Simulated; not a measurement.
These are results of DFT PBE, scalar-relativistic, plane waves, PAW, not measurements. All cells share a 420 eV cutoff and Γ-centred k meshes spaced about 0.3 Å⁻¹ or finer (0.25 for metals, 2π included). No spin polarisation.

Temperature and zero-point effects are left out.

Two relaxed structures of HfNb3O3:

A.

```
Hf Nb O
1.0
     3.18790    0.00000    0.00000
     0.00000    3.18790    0.00000
     0.00000    0.00000    8.67397
Hf Nb O
1 3 3
Direct
  0.00000 0.00000 0.00000
  0.00000 0.00000 0.50000
  0.50000 0.50000 0.71889
  0.50000 0.50000 0.28111
  0.00000 0.00000 0.74964
  0.00000 0.00000 0.25036
  0.50000 0.50000 0.00000
```

B.

```
Hf Nb O
1.0
     4.44212    0.00000    0.00000
     0.00000    4.44212    0.00000
     0.00000    0.00000    4.44028
Hf Nb O
1 3 3
Direct
  0.00000 0.00000 0.00000
  0.50000 0.00000 0.50000
  0.50000 0.50000 0.00000
  0.00000 0.50000 0.50000
  0.50000 0.00000 0.00000
  0.50000 0.50000 0.50000
  0.00000 0.50000 0.00000
```

Question: Which would you expect to be lower, and how large is the difference?

Answer: A is lower, by 13 meV/atom. A has space group P4/mmm (No. 123), 12.6 Å³/atom and no gap on its mesh; B has space group P4/mmm (No. 123), 12.5 Å³/atom and no gap. Counting O atoms around Hf and Nb (those within 1.25 times the shortest such distance or 1.15 times the sum of covalent radii; a slash parts the counts of unlike sites), A has Hf 6, Nb 2/5 and B has Hf 4, Nb 4/6. In A, around Hf lie 6 O at 2.17–2.25 Å, 4 Hf at 3.19 Å and 8 Nb at 3.32 Å; around Nb on a site of symmetry 4/mmm lie 2 O at 2.17 Å and 8 Nb at 2.95 Å; O on a site of symmetry 4mm is surrounded by 5 Nb at 2.17–2.27 Å and 1 Hf at 2.17 Å; 2 more sites not described. In B, around Hf lie 4 O at 2.22 Å and 12 Nb at 3.14 Å; Nb on a site of symmetry mmm has 4 O at 2.22 Å, 4 Hf at 3.14 Å and 8 Nb at 3.14 Å; around O on a site of symmetry mmm lie 4 Nb at 2.22 Å and 2 Hf at 2.22 Å; 2 more sites not described. Both come from trial cells of a structure search, whose lowest cell (Cm, 14.8 Å³/atom) lies 78 meV/atom below the lower of the two.

The k mesh leaves some 4 meV/atom of noise in the energy of each metallic cell. Spin–orbit coupling, which can matter for Hf, is left out. In P4/mmm at 12.6 Å³/atom, P4/mmm at 12.5 Å³/atom an odd number of electrons in the primitive cell allows no gap without spin; a larger cell or a magnetic state could open one. Cells relaxed within their symmetry can be saddle points. Some structure types and database cells were kept out of the candidates from the start, so a known form may be missing.

Cost: 3 of the runs behind this (PBE cell relaxation; inputs of 7 atoms) needed 80 s to 8.2 min of wall time each, on one thread of Intel Xeon at 2.7 GHz. Launch command: `dft run input.yaml --threads 1 --pin off --max-ram 2560MiB --backend cpu --events-out ev --progress --plain --runs-dir out`. The hosts were shared with other jobs. The program was a development build.
